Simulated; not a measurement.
Level of theory: DFT PBE, scalar-relativistic, plane waves, PAW. Settings: cutoff 420 eV, Γ-centred meshes spaced at most about 0.3 Å⁻¹, and about 0.25 Å⁻¹ or finer for metals (2π included), Gaussian smearing. Cells run with spin keep no moment; the others have no spin polarisation.

All energies are static (0 K, no zero-point motion).

Two forms of NbIn4P3 were relaxed alike.

A. Space group P6/mmm (No. 191), hexagonal, a = 4.801 Å, c = 10.838 Å. Around Nb lie 6 P at 2.77 Å and 2 In at 2.81 Å; around In on a site of symmetry -6m2 lie 3 In at 2.77 Å and 3 P at 2.77 Å; around In on a site of symmetry 6mm lie 1 P at 2.61 Å and 1 Nb at 2.81 Å; P on a site of symmetry -6m2 has 3 P at 2.77 Å and 3 Nb at 2.77 Å; P on a site of symmetry 6/mmm is surrounded by 2 In at 2.61 Å and 6 In at 2.77 Å.

B. Space group R-3m (No. 166), trigonal, a = 3.840 Å, c = 41.610 Å. Nb has 6 P at 2.61 Å and 2 In at 3.11 Å; In on its first site is surrounded by 3 P at 2.71 Å and 3 In at 3.17 Å; In on its second site has 3 P at 2.82 Å, 1 Nb at 3.11 Å and 3 In at 3.17 Å; P on a site of symmetry 3m is surrounded by 3 Nb at 2.61 Å and 3 In at 2.82 Å; around P on a site of symmetry -3m lie 6 In at 2.71 Å.

Question: Which is lower in energy, and by how much?

Answer: B is lower, by 0.59 eV/atom. A has space group P6/mmm (No. 191), 27.0 Å³/atom and no gap on its mesh; B has space group R-3m (No. 166), 22.1 Å³/atom and no gap. Counting P atoms around In and Nb (those within 1.25 times the shortest such distance or 1.15 times the sum of covalent radii, 1.27 where that leaves under three; a slash parts the counts of unlike sites), A has Nb 6, In 1/3 and B has Nb 6, In 3. The denser one is the lower, and pressure would at first widen the difference. Origin: A, invented; B, invented, then shaken at random and relaxed again. Shaken at random and relaxed again, A falls into B, 0.59 eV/atom lower, so it is a saddle point or a shallow minimum.

Cells without such a test can be saddle points.
